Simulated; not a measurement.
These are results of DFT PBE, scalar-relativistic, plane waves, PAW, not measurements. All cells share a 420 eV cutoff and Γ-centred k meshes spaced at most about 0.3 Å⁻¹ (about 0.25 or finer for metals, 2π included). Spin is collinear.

Temperature and zero-point effects are left out.

Compare these two cells of ScRhC4N4, each relaxed at this level.

1. (parallel moments up to 1.3 μB)

```
CELL_PARAMETERS angstrom
6.28087 0.00000 0.00000
0.00000 6.28087 0.00000
0.00000 0.00000 6.28087
ATOMIC_POSITIONS crystal
Sc 0.00000 0.00000 0.00000
Rh 0.50000 0.50000 0.50000
C 0.20430 0.20430 0.20430
C 0.20430 0.79570 0.79570
C 0.79570 0.20430 0.79570
C 0.79570 0.79570 0.20430
N 0.31224 0.31224 0.31224
N 0.31224 0.68776 0.68776
N 0.68776 0.31224 0.68776
N 0.68776 0.68776 0.31224
```

2. (parallel moments up to 0.7 μB)

```
CELL_PARAMETERS angstrom
6.04536 0.00000 0.00000
0.00000 6.04536 0.00000
0.00000 0.00000 6.04536
ATOMIC_POSITIONS crystal
Sc 0.50000 0.50000 0.50000
Rh 0.00000 0.00000 0.00000
C 0.18845 0.18845 0.18845
C 0.18845 0.81155 0.81155
C 0.81155 0.18845 0.81155
C 0.81155 0.81155 0.18845
N 0.30168 0.30168 0.30168
N 0.30168 0.69832 0.69832
N 0.69832 0.30168 0.69832
N 0.69832 0.69832 0.30168
```

Question: Which placement of the atoms is lower in energy, and by how much?

Answer: Cell 2 is lower, by 0.32 eV/atom. The two share one framework of sites and differ in which element sits where. Cell 1 has space group P-43m (No. 215), 24.8 Å³/atom and no gap on its mesh; cell 2 has space group P-43m (No. 215), 22.1 Å³/atom and no gap. The shortest distance is 1.17 Å (C–N) in cell 1 and 1.19 Å (C–N) in cell 2. The denser one is the lower, and pressure would at first widen the difference. Even the lower one lies +0.12 eV/atom against the reference forms of the elements (uncorrected), a margin that errors in the energy of the gaseous reference can exceed. In cell 1, Sc has 4 C at 2.22 Å; Rh is surrounded by 4 N at 2.04 Å; C is surrounded by 1 N at 1.17 Å and 1 Sc at 2.22 Å; N is surrounded by 1 C at 1.17 Å and 1 Rh at 2.04 Å. In cell 2, Sc has 4 N at 2.08 Å; Rh has 4 C at 1.97 Å; C is surrounded by 1 N at 1.19 Å and 1 Rh at 1.97 Å; N is surrounded by 1 C at 1.19 Å and 1 Sc at 2.08 Å. Both come from invented guesses.

The magnetic state reached may not be the lowest. Cells relaxed within their symmetry can be saddle points.
